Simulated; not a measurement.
Settings compared: LuCd₃

Launch command:

```bash
dft run input.yaml --threads 1 --pin off --max-ram 2560MiB --backend cpu --events-out ev --progress --plain --runs-dir out
```

The input file (plane waves):

```yaml
crystal:
  lattice:
    - [3.58724416, 5.33407663, 0.02422507]
    - [3.61707063, -5.35432584, 0.00291217]
    - [-0.01813381, -0.00966824, -4.85599234]
  atoms:
    - { symbol: Cd, position: [0.331873, 0.217266, 0.690519] }
    - { symbol: Cd, position: [0.734863, 0.927805, 0.245627] }
    - { symbol: Cd, position: [0.068058, 0.287203, 0.212044] }
    - { symbol: Cd, position: [0.887525, 0.716778, 0.720549] }
    - { symbol: Lu, position: [0.285715, 0.618733, 0.743984] }
    - { symbol: Lu, position: [0.63018, 0.321901, 0.232992] }
    - { symbol: Cd, position: [0.861452, 0.150889, 0.779349] }
    - { symbol: Cd, position: [0.162943, 0.798947, 0.336868] }
kpoints:
  mp_grid: { grid: [3, 3, 4], shift: [0.0, 0.0, 0.0] }
magnetization:
  spin_polarized: false
scf:
  occupations: { method: gaussian, width: 0.2067 }
hamiltonian:
  pseudopotentials: { kind: paw }
  xc: r2scan
basis:
  ecutwfc: 500
output:
  forces: true
  stress: true
  eigenvalues: true
  write_density: true
  write_potential: true
  elf: true
  volumetric_format: npy
```

Origin of the cell: a known structure type with other elements, at an estimated volume, so it need not be a known compound.

Output of this run (shortened):

```
SCF iter   1: F=—  HF=-79094.619412 eV  Δρ=7.47e-3  dr2=8.19e-2  dr2_τ=6.58e-2
SCF iter   2: F=—  HF=-79094.653561 eV  Δρ=5.02e-3  dr2=5.09e-2  dr2_τ=6.65e-3  defer=113
SCF iter   3: F=—  HF=-79094.634773 eV  Δρ=3.33e-3  dr2=2.54e-2  dr2_τ=1.02e-3  defer=107
SCF iter   4: F=—  HF=-79094.633560 eV  Δρ=6.23e-4  dr2=1.42e-3  dr2_τ=1.29e-4  defer=69
SCF iter   5: F=—  HF=-79094.633854 eV  Δρ=3.69e-4  dr2=3.60e-4  dr2_τ=1.83e-5  defer=69
SCF iter   6: F=—  HF=-79094.633783 eV  Δρ=2.18e-4  dr2=1.50e-4  dr2_τ=7.39e-6  defer=69
SCF iter   7: F=—  HF=-79094.633755 eV  Δρ=9.16e-5  dr2=3.51e-5  dr2_τ=7.05e-7  defer=69
SCF iter   8: F=—  HF=-79094.634053 eV  Δρ=3.87e-5  dr2=7.76e-6  dr2_τ=1.11e-7  defer=69
SCF iter   9: F=—  HF=-79094.634055 eV  Δρ=2.28e-5  dr2=2.32e-6  dr2_τ=4.01e-8  defer=69
SCF iter  10: F=—  HF=-79094.634056 eV  Δρ=8.89e-6  dr2=3.05e-7  dr2_τ=9.46e-9  defer=69
SCF iter  11: F=-79094.634056 eV  HF=-79094.634056 eV  Δρ=5.81e-6  dr2=9.23e-8  dr2_τ=6.45e-9
SCF 1 converged in 11 iterations: F = -79094.634056 eV  dr2 = 9.23e-8
SCF converged after 11 iterations
Free energy (F): -79094.634056 eV
Harris-Foulkes:  -79094.634056 eV  (|F-HF|=4.29e-8)
Internal energy: -79094.558624 eV  (E = F + TS)
E sigma→0 (E₀):  -79094.596340 eV
Entropy (-TS):   -0.075432 eV (-9.429 meV/atom)
Fermi energy:    14.414081 eV
--- Per-component energies (eV) ---
  E_band       = -2585.991706
  E_kinetic    = 3878.633866
  E_local      = -32767.160410  (includes V_loc(G=0)·N_el)
  E_nonlocal   = 1331.390624
  E_hartree    = 14760.814902
  E_xc         = -1447.657093
  E_vxc        = -2076.346129  (∫ρ·V_xc dr)
  E_paw        = -39386.416519  (= ΣΔE_a)
  E_vpaw       = -2613.370219  (= ΣTr[D̂ρ^β])
  E_aug_tail   = 0.000060  (compensation charges beyond the density's cutoff)
  E_vtau       = 139.246136  (kinetic-family band-sum trace: ∫τ·v_τ [+ j·A + Jᵃ·Aᵃ] dr)
  E_ewald      = -25462.130475
  E_core_change = -2.033578  (= ΣΔE_core)
  E_smearing   = -0.075432  (= −TS)
  Σ components = -79094.634056   (vs F -79094.634056, Δ=0.00e0)
--- Forces (eV/Å), atoms counted from 1 ---
[… 3 lines left out …]
  atom   4  Cd    -2.002067    -1.363519    -1.794353
  atom   5  Lu     1.731751     1.640979    -2.148860
  atom   6  Lu     0.628266    -1.816709     0.303224
  atom   7  Cd    -1.032636    -1.316765     3.127445
  atom   8  Cd     1.311922    -0.623131     4.088351
  max |Σ_I F_I| component: 5.53e-5 eV/Å
--- Stress (GPa, compression-positive) ---
        5.113259      -0.348680       1.991769
       -0.348680       9.635305      -1.665676
        1.991770      -1.665676       8.881026
  P = ⅓ Tr σ = 7.8765 GPa (78.765 kbar)
```

The same input was run again with these changes:

1. `crystal.symmetry` default → { detect: false }; `scf.occupations.method` gaussian → fermi_dirac; `scf.occupations.width` 0.2067 → 0.3
2. `scf.occupations.width` 0.2067 → 0.01

```
 run        end  SCF iterations  P (GPa)  max force component (eV/Å)  gap on mesh (eV)  moment (μB)  ΔE(σ→0) (meV/atom)
base  converged              11     7.88                       4.088                 –            –                   0
   1  converged              13     8.27                       4.101                 –            –                1.52
   2  converged              10     7.88                       4.057              none            –                0.07
```

Energies are compared only where functional, datasets, charge and starting cell are the same.

Not properties of the system: run 1 (too coarse or loose: `scf.occupations.width` = 0.3).

Caveats of the base run: no spin-orbit coupling, though heavy elements are present; the k mesh is coarse if the cell is a metal; wide smearing.

The base run ran for 85 s of wall time on 1 CPU thread(s) of a shared host, from the program's own first density.
